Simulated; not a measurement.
# LaOF in the PbFCl-type structure: a workflow

Method: PBE, scalar-relativistic; no spin polarisation; PAW, 420 eV, 8×8×4 k-mesh, Gaussian smearing of 0.05 eV. The datasets are the program's generated set soft_2.

The Crystallography Open Database holds a cell of this formula and space group, from which this one stands far in volume, proportions or bonds. The database's entry of this formula in the relaxed cell's space group, P4/nmm, has axes of 4.085 × 4.085 × 5.830 Å and 16.21 Å³/atom (2015), the relaxed one 4.040 × 4.040 × 6.022 Å and 16.38.

The start:

```cif
data_structure
_symmetry_space_group_name_H-M 'P 1'
_symmetry_Int_Tables_number 1
_cell_length_a 3.8195
_cell_length_b 3.8195
_cell_length_c 6.7338
_cell_angle_alpha 90.000
_cell_angle_beta 90.000
_cell_angle_gamma 90.000
_cell_volume 98.24
loop_
_atom_site_label
_atom_site_type_symbol
_atom_site_fract_x
_atom_site_fract_y
_atom_site_fract_z
_atom_site_occupancy
La1 La 0.50000 0.00000 0.20580 1
La2 La 0.00000 0.50000 0.79420 1
O1 O 0.00000 0.00000 0.00000 1
O2 O 0.50000 0.50000 0.00000 1
F1 F 0.50000 0.00000 0.64970 1
F2 F 0.00000 0.50000 0.35030 1
```

The steps in volume:

| run | level | k-mesh | kind | V (Å³/atom) | P (GPa) | E − E(final) (meV/atom) | gap on the mesh (eV) |
| --- | --- | --- | --- | --- | --- | --- | --- |
| 1 | PBE | 8×8×4 | cell and atoms relaxed | 16.38 | 0.0 | 0.0 | 4.41 |

The final structure (symmetry read at 0.01 Å). The structure is tetragonal, space group P4/nmm (No. 129). Conventional cell: a = 4.040 Å, b = 4.040 Å, c = 6.022 Å, α = 90.00°, β = 90.00°, γ = 90.00°. La (site symmetry 4mm) has 4 O at 2.37 Å and 1 F at 2.43 Å as nearest neighbours. Around O (site symmetry -4m2) lie 4 La at 2.37 Å. Around F (site symmetry 4mm) lie 1 La at 2.43 Å. (Shells end 15 % past the nearest neighbour.)

| atom | site | symmetry | x | y | z |
| --- | --- | --- | --- | --- | --- |
| La | 2c | 4mm | 0.5000 | 0.0000 | 0.2051 |
| O | 2a | -4m2 | 0.0000 | 0.0000 | 0.0000 |
| F | 2c | 4mm | 0.5000 | 0.0000 | 0.6082 |

At the final geometry the gap, band path included, is 4.40 eV. The equation of state gives B0 = 71 GPa and B0′ = 5.7. The elastic tensor is not positive definite, so the structure is mechanically unstable (smallest eigenvalue -14.1 GPa). Against the elements' standard states, run alike and uncorrected, the formation energy is -3.76 eV/atom. The runs in the table took roughly 5 core-minutes.

**Why it comes out so.**

Within 0.6 eV of the edges the projected states are 83 % O 2p at the top of the valence band and 77 % La 4f at the bottom of the conduction band. The gap runs from the anion's p states to empty La levels; semilocal functionals put empty 4f levels too low, so in the real crystal the edge is more likely La 5d.

Bader charges against formal ones: La +2.12 (+3), O −1.29 (−2), F −0.83 (−1). The cations give up 71 % of the formal charge; Bader charges stay under formal ones because the anions' density reaches into the cations' basins.

Kohn–Sham gaps of semilocal functionals lie under measured ones, often by a third or more. For elements this heavy, spin–orbit coupling would shift levels and gaps; it isn't included here.

Hardware used for the timed runs behind this: 4 threads of Arm Neoverse N1. The hosts were shared, and the program was a development build.
